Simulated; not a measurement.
# Cu2MoS4: the cost of one run

Method: reference: DFT PBE, plane waves, PAW, scalar-relativistic, no spin polarisation.

## Step 1: The structure to begin with

It takes space group I-42m (No. 121, tetragonal). The conventional cell has a = 5.374 Å, b = 5.374 Å, c = 9.938 Å, α = 90.00°, β = 90.00°, γ = 90.00°. Mo (site symmetry -42m) has 4 S at 2.16 Å as nearest neighbours. Around Cu (site symmetry 222) lie 4 S at 2.24 Å. S (site symmetry m) is surrounded by 1 Mo at 2.16 Å and 2 Cu at 2.24 Å.

Structure file:

```cif
data_structure
_symmetry_space_group_name_H-M 'P 1'
_symmetry_Int_Tables_number 1
_cell_length_a 5.3739
_cell_length_b 5.3739
_cell_length_c 6.2556
_cell_angle_alpha 64.563
_cell_angle_beta 64.563
_cell_angle_gamma 90.000
_cell_volume 143.50
loop_
_atom_site_label
_atom_site_type_symbol
_atom_site_fract_x
_atom_site_fract_y
_atom_site_fract_z
_atom_site_occupancy
Mo1 Mo 0.00000 0.00000 0.00000 1
Cu1 Cu 0.00000 0.50000 0.00000 1
Cu2 Cu 0.50000 0.00000 0.00000 1
S1 S 0.35700 0.35700 0.76220 1
S2 S 0.64300 0.11920 0.23780 1
S3 S 0.88080 0.88080 0.76220 1
S4 S 0.11920 0.64300 0.23780 1
```

## Step 2: Baseline

input.yaml

```yaml
crystal:
  lattice:
    - [0.0, 5.373875, 0.0]
    - [5.373875, 0.0, 0.0]
    - [2.686937, 2.686937, -4.969246]
  atoms:
    - { symbol: Mo, position: [0.0, 0.0, 0.0] }
    - { symbol: Cu, position: [0.0, 0.5, 0.0] }
    - { symbol: Cu, position: [0.5, 0.0, 0.0] }
    - { symbol: S, position: [0.357, 0.357, 0.7622] }
    - { symbol: S, position: [0.643, 0.1192, 0.2378] }
    - { symbol: S, position: [0.8808, 0.8808, 0.7622] }
    - { symbol: S, position: [0.1192, 0.643, 0.2378] }
  symmetry: { tolerance: 0.0003 }
kpoints:
  mp_grid: { grid: [4, 4, 4], shift: [0, 0, 0] }
magnetization:
  spin_polarized: false
scf:
  occupations: { method: fermi_dirac, width: 0.0443 }
hamiltonian:
  pseudopotentials: { kind: paw }
  xc: pbe
basis:
  ecutwfc: 420
output:
  forces: true
  stress: true
  eigenvalues: true
```

Command:

```
> dft run input.yaml --threads 1 --pin off --max-ram 2560MiB --backend cpu --events-out ev --progress --plain --runs-dir out
```

What time and memory should one allow on 1 thread of Intel Xeon Platinum 8488C (Sapphire Rapids), shared host?

About 6.7 s, with a peak of 0.48 GiB.
